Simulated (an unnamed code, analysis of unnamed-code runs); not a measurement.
# Can an added hole hop between O atoms in Al2O3 (R-3c)?, part 2 of 3

Aim: the energy barrier that a trapped hole meets when it moves from one O atom to another one nearby in Al2O3 (R-3c). The model is a cell of 80 host atoms.

unnamed code; plane-wave PAW DFT, PBEsol+U; relaxation of all atoms of a supercell at fixed charge in a uniform background; PAW set soft_1.

So far. Step 2 (The cell without the carrier): The largest displacement from an ideal site is 0.005 Å.

### 3. The hole on the first site

The nearest neighbour or neighbours of the site start displaced and the site's starting moment is changed by the carrier's spin, since a carrier doesn't trap itself in the undistorted lattice.

A.relax/input.yaml reads:

```yaml
crystal:
  lattice:
    - [4.77330533, 2.75586912, 8.67524507]
    - [-4.77330533, 2.75586912, 8.67524507]
    - [0.0, -5.51173823, 8.67524507]
  atoms:
    - { symbol: Al, position: [0.323999, 0.323893, 0.323642] }
    - { symbol: Al, position: [0.39964, 0.446164, 0.419789] }
    - { symbol: Al, position: [0.07396, 0.073859, 0.073692] }
    - { symbol: Al, position: [0.176329, 0.176318, 0.175969] }
    - { symbol: O, position: [0.221903, 0.028337, 0.374877] }
    - { symbol: O, position: [0.471982, 0.125093, 0.278049] }
    - { symbol: O, position: [0.028435, 0.375088, 0.221588] }
    - { symbol: O, position: [0.375158, 0.221929, 0.028081] }
    - { symbol: O, position: [0.125232, 0.278308, 0.471602] }
    - { symbol: O, position: [0.278423, 0.471905, 0.124846] }
    - { symbol: Al, position: [0.323938, 0.323962, 0.823594] }
    - { symbol: Al, position: [0.426327, 0.426264, 0.925957] }
    - { symbol: Al, position: [0.074002, 0.073888, 0.573651] }
    - { symbol: Al, position: [0.176351, 0.176289, 0.676006] }
    - { symbol: O, position: [0.221933, 0.028376, 0.874844] }
    - { symbol: O, position: [0.471926, 0.125207, 0.778036] }
    - { symbol: O, position: [0.028435, 0.375103, 0.721544] }
    - { symbol: O, position: [0.375177, 0.221925, 0.528027] }
    - { symbol: O, position: [0.125149, 0.278363, 0.971581] }
    - { symbol: O, position: [0.278413, 0.471932, 0.624795] }
    - { symbol: Al, position: [0.323972, 0.82397, 0.323602] }
    - { symbol: Al, position: [0.426357, 0.926258, 0.426025] }
    - { symbol: Al, position: [0.073972, 0.573894, 0.073674] }
    - { symbol: Al, position: [0.176423, 0.676221, 0.175992] }
    - { symbol: O, position: [0.221902, 0.528392, 0.374836] }
    - { symbol: O, position: [0.471994, 0.62515, 0.278029] }
    - { symbol: O, position: [0.028421, 0.875044, 0.221651] }
    - { symbol: O, position: [0.375224, 0.721878, 0.02807] }
    - { symbol: O, position: [0.125173, 0.778387, 0.47157] }
    - { symbol: O, position: [0.278399, 0.971906, 0.124811] }
    - { symbol: Al, position: [0.323971, 0.823945, 0.823676] }
    - { symbol: Al, position: [0.426376, 0.92631, 0.925962] }
    - { symbol: Al, position: [0.073885, 0.573948, 0.573645] }
    - { symbol: Al, position: [0.176378, 0.676263, 0.675934] }
    - { symbol: O, position: [0.221949, 0.52829, 0.874845] }
    - { symbol: O, position: [0.471972, 0.625103, 0.778107] }
    - { symbol: O, position: [0.028456, 0.875026, 0.72162] }
    - { symbol: O, position: [0.375229, 0.721889, 0.528021] }
    - { symbol: O, position: [0.125217, 0.778343, 0.971598] }
    - { symbol: O, position: [0.278455, 0.971851, 0.624868] }
    - { symbol: Al, position: [0.850689, 0.33008, 0.303814] }
    - { symbol: Al, position: [0.926395, 0.426288, 0.425992] }
    - { symbol: Al, position: [0.574004, 0.073916, 0.073658] }
    - { symbol: Al, position: [0.676384, 0.176317, 0.17594] }
    - { symbol: O, position: [0.721968, 0.028402, 0.37478] }
    - { symbol: O, position: [0.971936, 0.125131, 0.278036] }
    - { symbol: O, position: [0.528407, 0.37513, 0.221627] }
    - { symbol: O, position: [0.875231, 0.221878, 0.028002] }
    - { symbol: O, position: [0.625186, 0.278327, 0.471604], spin: 1.0 }
    - { symbol: O, position: [0.778422, 0.471872, 0.124802] }
    - { symbol: Al, position: [0.823971, 0.323932, 0.823614] }
    - { symbol: Al, position: [0.926353, 0.426206, 0.926029] }
    - { symbol: Al, position: [0.567471, 0.048269, 0.586472] }
    - { symbol: Al, position: [0.682735, 0.163421, 0.701842] }
    - { symbol: O, position: [0.72195, 0.02832, 0.87486] }
    - { symbol: O, position: [0.971982, 0.125077, 0.778023] }
    - { symbol: O, position: [0.528433, 0.375146, 0.721584] }
    - { symbol: O, position: [0.875185, 0.221865, 0.528095] }
    - { symbol: O, position: [0.625208, 0.278313, 0.971604] }
    - { symbol: O, position: [0.778413, 0.471926, 0.624798] }
    - { symbol: Al, position: [0.824012, 0.823931, 0.323652] }
    - { symbol: Al, position: [0.926323, 0.926302, 0.426054] }
    - { symbol: Al, position: [0.574037, 0.573934, 0.073586] }
    - { symbol: Al, position: [0.676362, 0.676297, 0.175969] }
    - { symbol: O, position: [0.722005, 0.52829, 0.374805] }
    - { symbol: O, position: [0.971978, 0.625068, 0.278044] }
    - { symbol: O, position: [0.528406, 0.875158, 0.221578] }
    - { symbol: O, position: [0.875154, 0.72188, 0.0281] }
    - { symbol: O, position: [0.625202, 0.778339, 0.471584] }
    - { symbol: O, position: [0.778472, 0.971906, 0.12481] }
    - { symbol: Al, position: [0.824045, 0.82387, 0.82362] }
    - { symbol: Al, position: [0.926363, 0.92627, 0.926025] }
    - { symbol: Al, position: [0.574078, 0.57391, 0.573551] }
    - { symbol: Al, position: [0.676262, 0.676313, 0.676029] }
    - { symbol: O, position: [0.721995, 0.528296, 0.87484] }
    - { symbol: O, position: [0.971942, 0.625115, 0.778016] }
    - { symbol: O, position: [0.528357, 0.875167, 0.721645] }
    - { symbol: O, position: [0.875084, 0.721923, 0.528104] }
    - { symbol: O, position: [0.625232, 0.778375, 0.971514] }
    - { symbol: O, position: [0.778392, 0.971919, 0.624829] }
total_charge: 1
basis:
  ecutwfc: 420
  xc_grid: 2
hamiltonian:
  xc: pbesol
  hubbard:
    sites: [{ species: O, l: p, u_eff: 7.0 }]
    projectors: ortho-atomic
  pseudopotentials: { kind: paw, paw: { folder: soft_1 }, xc_functional: pbe }
kpoints:
  mp_grid: { grid: [1, 1, 1] }
magnetization:
  spin_polarized: true
  initial_magnetization: 1
  spin_locking: { lock_magnetization: hard }
scf:
  occupations: { method: fermi_dirac, width: 0.01 }
  max_iter: 120
  lower_state_search: "off"
output:
  forces: true
relax:
  f_tol: 0.015
  max_steps: 70
  escape_saddle: false
checkpoint:
  write: "../A.relax.run"
  compress: false
  write_wavefunctions: true
  write_every: 100000
```

Command:

```console
> dft run input.yaml --threads 4 --pin off --max-ram 9420MiB --backend cpu --events-out ev --progress --plain --runs-dir out
```

Numbers of over 12 decimals in the logs are rounded to 6 here.

The log of the run:

```text
[...]
Crystal: 80 atoms, lattice volume = 684.717 Å³
Basis set: ecut = 420 eV, 13355 PW (Γ), exchange–correlation on 144×144×144 points (8 copies of the dense FFT grid, shifted against one another)
Bands: 272, of which v1, the nominal top of the filled ones, is band 192 counted from 1 (191 counted from 0)
Symmetry: 1 space group operations
[...]
k-points: 1
[...]
Starting moments: Σ|m| = 1 μB on 1 of 80 sites
[...]
SCF iter   1: F=—  HF=-43717.248712 eV  |F-HF|=—  |Δ(HF+E_count)|=         —  Δρ=7.28e-2 (↑7.16e-2 ↓7.28e-2)  dr2=1.31e2  dr2_m=3.54e-1  M=1.000 μB ∫|m|=1.154 μB  β_m=0.30  ethr=3.10e-3  ⟨swp⟩=6.0  Hψ=2324  notcnv=0  defer=97
[...]
spin=Collinear: Resta preconditioning applied to the charge; magnetization (m = ρ↑ − ρ↓) channel mixes plain (no charge-response kernel on spin).
SCF iter   2: F=—  HF=-43713.627859 eV  |F-HF|=—  |Δ(HF+E_count)|=    3.62e0  Δρ=3.80e-2 (↑3.67e-2 ↓3.80e-2)  dr2=3.85e1  dr2_m=2.03e-1  M=1.000 μB ∫|m|=1.118 μB  β_m=0.49  ethr=3.10e-3  ⟨swp⟩=2.0  Hψ=1016  notcnv=0  defer=152
[...]
SCF iter  11: F=-43722.479760 eV  HF=-43722.479763 eV  |F-HF|=3.16e-6  |Δ(HF+E_count)|=   2.77e-5  Δρ=1.74e-5 (↑1.64e-5 ↓1.74e-5)  dr2=4.72e-6  dr2_m=8.49e-8  M=1.000 μB ∫|m|=1.070 μB  ethr=1.15e-9  ⟨swp⟩=2.0  Hψ=1703  notcnv=0
SCF 1 converged in 11 iterations: F = -43722.479760 eV  dr2 = 4.72e-6
[...]
relax step   1: F+E_penalty+E_count = -43722.47976007 eV  Δ(F+E_penalty+E_count) = +0.000e0 eV  max|allowed force component| = 4.047e0 eV/Å  Δτ_max = 0.0000 Å  (11 SCF iters, dr2 threshold 5.63e-6 eV, accepted)
[...]
relax step   2: F+E_penalty+E_count = -43723.39518397 eV  Δ(F+E_penalty+E_count) = -9.154e-1 eV  max|allowed force component| = 1.996e0 eV/Å  Δτ_max = 0.0937 Å  (8 SCF iters, dr2 threshold 1.00e-4 eV, accepted)
relax step   3: F+E_penalty+E_count = -43723.24430096 eV  Δ(F+E_penalty+E_count) = +1.509e-1 eV  max|allowed force component| = 2.567e0 eV/Å  Δτ_max = 0.2000 Å  (8 SCF iters, dr2 threshold 1.00e-4 eV, rejected (line search))
relax step   4: F+E_penalty+E_count = -43723.93423858 eV  Δ(F+E_penalty+E_count) = -5.391e-1 eV  max|allowed force component| = 2.806e-1 eV/Å  Δτ_max = 0.0967 Å  (10 SCF iters, accepted)
relax step   5: F+E_penalty+E_count = -43723.95235833 eV  Δ(F+E_penalty+E_count) = -1.812e-2 eV  max|allowed force component| = 1.275e-1 eV/Å  Δτ_max = 0.0130 Å  (5 SCF iters, dr2 threshold 4.92e-6 eV, accepted)
relax step   6: F+E_penalty+E_count = -43723.38549423 eV  Δ(F+E_penalty+E_count) = +5.669e-1 eV  max|allowed force component| = 1.914e0 eV/Å  Δτ_max = 0.1500 Å  (11 SCF iters, dr2 threshold 1.02e-6 eV, rejected (line search))
relax step   7: F+E_penalty+E_count = -43723.95620194 eV  Δ(F+E_penalty+E_count) = -3.844e-3 eV  max|allowed force component| = 3.372e-2 eV/Å  Δτ_max = 0.0109 Å  (11 SCF iters, accepted)
SCF iter   1: F=—  HF=-43723.956072 eV  |F-HF|=—  |Δ(HF+E_count)|=         —  Δρ=1.12e-4 (↑7.52e-5 ↓1.12e-4)  dr2=1.58e-4  dr2_m=1.42e-5  M=1.000 μB ∫|m|=1.079 μB  β_m=0.30  ethr=3.90e-7  ⟨swp⟩=5.0  Hψ=1509  notcnv=0  defer=153
[...]
SCF iter   5: F=-43723.956597 eV  HF=-43723.956597 eV  |F-HF|=2.71e-9  |Δ(HF+E_count)|=   1.13e-8  Δρ=8.05e-7 (↑4.91e-7 ↓8.05e-7)  dr2=5.93e-9  dr2_m=8.13e-10  M=1.000 μB ∫|m|=1.079 μB  ethr=2.61e-11  ⟨swp⟩=3.0  Hψ=1317  notcnv=0
SCF 8 converged in 5 iterations: F = -43723.956597 eV  dr2 = 5.93e-9
relax step   8: F+E_penalty+E_count = -43723.95659732 eV  Δ(F+E_penalty+E_count) = -3.954e-4 eV  max|allowed force component| = 1.424e-2 eV/Å  Δτ_max = 0.0016 Å  (5 SCF iters, accepted)
NSCF: frozen V_eff on 1 k-points
[...]
SCF converged after 5 iterations
Magnetization: 1.0000 μB (192.0000 up, 191.0000 down)
Absolute magnetization: 1.0789 μB (∫|ρ↑−ρ↓|, with the PAW one-centre terms)
[...]
Per-site moments (μB) at R_I (Å): [(-3.8485091097902525e-5, 0.758305), (-0.00184958, 0.757684), (-1.7385040732495106e-5, 0.764110), [... 77 left out ...]
Free energy (F): -43723.956597 eV
[...]
Internal energy: -43723.956597 eV  (E = F + TS)
E sigma→0 (E₀):  -43723.956597 eV
Fermi energy:    7.350253 (↑ 9.706638, ↓ 7.346828) eV
[...]
--- Forces (eV/Å), atoms counted from 1 ---
  atom   1  Al     0.00174870     0.00491703    -0.00752794
  atom   2  Al    -0.00767819     0.00118103    -0.01197191
  [... 15 atoms left out ...]
  atom  18  O     -0.00129061     0.00123426     0.00243612
  [... 22 atoms left out ...]
  atom  41  Al     0.00282970     0.00689679     0.01224697
  [... 2 atoms left out ...]
  atom  44  Al     0.00551301    -0.00244493    -0.00065750
  atom  45  O     -0.00246016     0.00288049     0.00243965
  atom  46  O      0.00234639     0.00222851     0.00082439
  atom  47  O      0.00007530    -0.00147753    -0.00145439
  [... 1 atom left out ...]
  atom  49  O      0.00087146    -0.00123502    -0.00005029
  [... 3 atoms left out ...]
  atom  53  Al     0.00346216    -0.01325328    -0.01419051
  [... 8 atoms left out ...]
  atom  62  Al    -0.00268517    -0.00153799    -0.00604294
  [... 17 atoms left out ...]
  atom  80  O      0.00212593     0.00529175     0.00126390
  max |Σ_I F_I| component: 5.50e-6 eV/Å
--- Band table (eV) ---
[...]
Occupation matrices written to <dir>
--- Relaxed structure (8 steps of the walk, 6 accepted, 0 SCFs on fresh bases) ---
  F+E_penalty+E_count = -43723.95659732 eV   max|allowed force component| = 1.424e-2 eV/Å
  atoms:
    - { symbol: Al, position: [0.322675, 0.321473, 0.322794] }
    - { symbol: Al, position: [0.410205, 0.438412, 0.419525] }
    [... 15 atoms left out ...]
    - { symbol: O, position: [0.375627, 0.222197, 0.528417] }
    [... 22 atoms left out ...]
    - { symbol: Al, position: [0.840161, 0.330411, 0.311510] }
    [... 2 atoms left out ...]
    - { symbol: Al, position: [0.675921, 0.176978, 0.177504] }
    - { symbol: O, position: [0.716750, 0.036344, 0.379679] }
    - { symbol: O, position: [0.971433, 0.127858, 0.277482] }
    - { symbol: O, position: [0.526147, 0.376621, 0.222888] }
    [... 1 atom left out ...]
    - { symbol: O, position: [0.625183, 0.297957, 0.451986] }
    [... 3 atoms left out ...]
    - { symbol: Al, position: [0.566098, 0.061805, 0.584888] }
    [... 8 atoms left out ...]
    - { symbol: Al, position: [0.924848, 0.929868, 0.426148] }
    [... 17 atoms left out ...]
    - { symbol: O, position: [0.775155, 0.976978, 0.625506] }
```

The job ended after 97 s (4 threads of Intel Xeon at 2.80GHz (Skylake/Cascade Lake), shared host; peak memory 1.5 GiB).

The steps of the relaxation:

| step | energy less that of the first step (eV) | largest force component (eV/Å) |
| --- | --- | --- |
| 1 | 0.0000 | 4.0466 |
| 2 | -0.9154 | 1.9957 |
| 3 | -0.7645 | 2.5667 |
| 4 | -1.4545 | 0.2806 |
| 5 | -1.4726 | 0.1275 |
| 6 | -0.9057 | 1.9143 |
| 7 | -1.4764 | 0.0337 |
| 8 | -1.4768 | 0.0142 |

Relaxation steps 3, 6 were tried and not accepted.

The atoms that moved most (Å):

| atom | dx | dy | dz | length |
| --- | --- | --- | --- | --- |
| O49 | -0.094 | 0.162 | 0.000 | 0.187 |
| Al54 | 0.000 | 0.084 | -0.092 | 0.125 |
| Al53 | -0.071 | 0.042 | 0.092 | 0.124 |
| O57 | 0.048 | 0.045 | -0.067 | 0.094 |
| O45 | -0.063 | -0.019 | 0.066 | 0.093 |
| Al2 | 0.087 | 0.009 | 0.022 | 0.091 |
| Al41 | -0.052 | -0.071 | -0.022 | 0.090 |
| O77 | 0.020 | -0.046 | -0.032 | 0.059 |

The moves above count from the input, in which the site's nearest neighbours were already displaced; the distances below compare with the cell without the carrier.

Distances from O49 without and with the hole:

| atom | without (Å) | with (Å) |
| --- | --- | --- |
| Al41 | 1.86 | 1.93 |
| Al2 | 1.86 | 1.93 |
| Al53 | 1.98 | 2.26 |
| Al54 | 1.98 | 2.26 |

The largest changes of the moments are 0.77 μB on O49, 0.02 μB on O57 and 0.02 μB on O45. The largest part sits on the chosen site.

### 4. The hole on the second site

The same start is made on the second site, to get the end of the hop.

B.relax/input.yaml reads:

```yaml
crystal:
  lattice:
    - [4.77330533, 2.75586912, 8.67524507]
    - [-4.77330533, 2.75586912, 8.67524507]
    - [0.0, -5.51173823, 8.67524507]
  atoms:
    - { symbol: Al, position: [0.323999, 0.323893, 0.323642] }
    - { symbol: Al, position: [0.426329, 0.426345, 0.425945] }
[... 15 atom lines left out ...]
    - { symbol: O, position: [0.375177, 0.221925, 0.528027] }
[... 22 atom lines left out ...]
    - { symbol: Al, position: [0.823987, 0.323908, 0.323663] }
[... 3 atom lines left out ...]
    - { symbol: O, position: [0.721968, 0.028402, 0.37478], spin: 1.0 }
[... 3 atom lines left out ...]
    - { symbol: O, position: [0.625186, 0.278327, 0.471604] }
[... 3 atom lines left out ...]
    - { symbol: Al, position: [0.55413, 0.08018, 0.600293] }
[... 26 atom lines left out ...]
    - { symbol: O, position: [0.778392, 0.971919, 0.624829] }
total_charge: 1
basis:
  ecutwfc: 420
  xc_grid: 2
hamiltonian:
  xc: pbesol
  hubbard:
    sites: [{ species: O, l: p, u_eff: 7.0 }]
    projectors: ortho-atomic
  pseudopotentials: { kind: paw, paw: { folder: soft_1 }, xc_functional: pbe }
kpoints:
  mp_grid: { grid: [1, 1, 1] }
magnetization:
  spin_polarized: true
  initial_magnetization: 1
  spin_locking: { lock_magnetization: hard }
scf:
  occupations: { method: fermi_dirac, width: 0.01 }
  max_iter: 120
  lower_state_search: "off"
output:
  forces: true
relax:
  f_tol: 0.015
  max_steps: 70
  escape_saddle: false
checkpoint:
  write: "../B.relax.run"
  compress: false
  write_wavefunctions: true
  write_every: 100000
```

The log of the run:

```text
[...]
Crystal: 80 atoms, lattice volume = 684.717 Å³
Basis set: ecut = 420 eV, 13355 PW (Γ), exchange–correlation on 144×144×144 points (8 copies of the dense FFT grid, shifted against one another)
Bands: 272, of which v1, the nominal top of the filled ones, is band 192 counted from 1 (191 counted from 0)
Symmetry: 1 space group operations
[...]
k-points: 1
[...]
Starting moments: Σ|m| = 1 μB on 1 of 80 sites
[...]
SCF iter   1: F=—  HF=-43717.241047 eV  |F-HF|=—  |Δ(HF+E_count)|=         —  Δρ=7.28e-2 (↑7.16e-2 ↓7.28e-2)  dr2=1.31e2  dr2_m=3.54e-1  M=1.000 μB ∫|m|=1.154 μB  β_m=0.30  ethr=3.10e-3  ⟨swp⟩=6.0  Hψ=2324  notcnv=0  defer=97
[...]
--- Band table (eV) ---
[...]
Occupation matrices written to <dir>
--- Relaxed structure (8 steps of the walk, 6 accepted, 0 SCFs on fresh bases) ---
  F+E_penalty+E_count = -43723.95658089 eV   max|allowed force component| = 1.440e-2 eV/Å
  atoms:
    - { symbol: Al, position: [0.322533, 0.324445, 0.324463] }
    - { symbol: Al, position: [0.425855, 0.427751, 0.425174] }
    [... 15 atoms left out ...]
    - { symbol: O, position: [0.372941, 0.223282, 0.530276] }
    [... 22 atoms left out ...]
    - { symbol: Al, position: [0.823321, 0.322424, 0.324072] }
    [... 3 atoms left out ...]
    - { symbol: O, position: [0.702352, 0.047948, 0.374821] }
    - { symbol: O, position: [0.963948, 0.120244, 0.283251] }
    - { symbol: O, position: [0.527014, 0.377354, 0.219365] }
    [... 1 atom left out ...]
    - { symbol: O, position: [0.623677, 0.277040, 0.473851] }
    [... 3 atoms left out ...]
    - { symbol: Al, position: [0.561864, 0.080405, 0.589802] }
    [... 8 atoms left out ...]
    - { symbol: Al, position: [0.938468, 0.915043, 0.433916] }
    [... 17 atoms left out ...]
    - { symbol: O, position: [0.778100, 0.971508, 0.624384] }
[key lines of the parts left out:]
SCF converged after 5 iterations
Magnetization: 1.0000 μB (192.0000 up, 191.0000 down)
Free energy (F): -43723.956581 eV
Fermi energy:    7.350232 (↑ 9.706638, ↓ 7.346807) eV
```

Run time: 93 s. Hardware: 4 threads; peak memory 1.5 GiB; 5.6 min of CPU time.

Distances from O45 without and with the hole:

| atom | without (Å) | with (Å) |
| --- | --- | --- |
| Al53 | 1.86 | 1.93 |
| Al44 | 1.86 | 1.93 |
| Al62 | 1.98 | 2.26 |
| Al61 | 1.98 | 2.26 |

The largest changes of the moments are 0.77 μB on O45, 0.02 μB on O69 and 0.02 μB on O46. The largest part sits on the chosen site.

(Part 2 of 3 ends here.)

[Logs are printed without paths, hosts, clocks, repeated set-up lines and the standing remarks that a program may print on its own settings, such as how far it seeks lower states.]

[Hosts, paths, dates, database ids (printed as entryN), source tags and the programs' standing remarks are cut or masked in the printed files.]
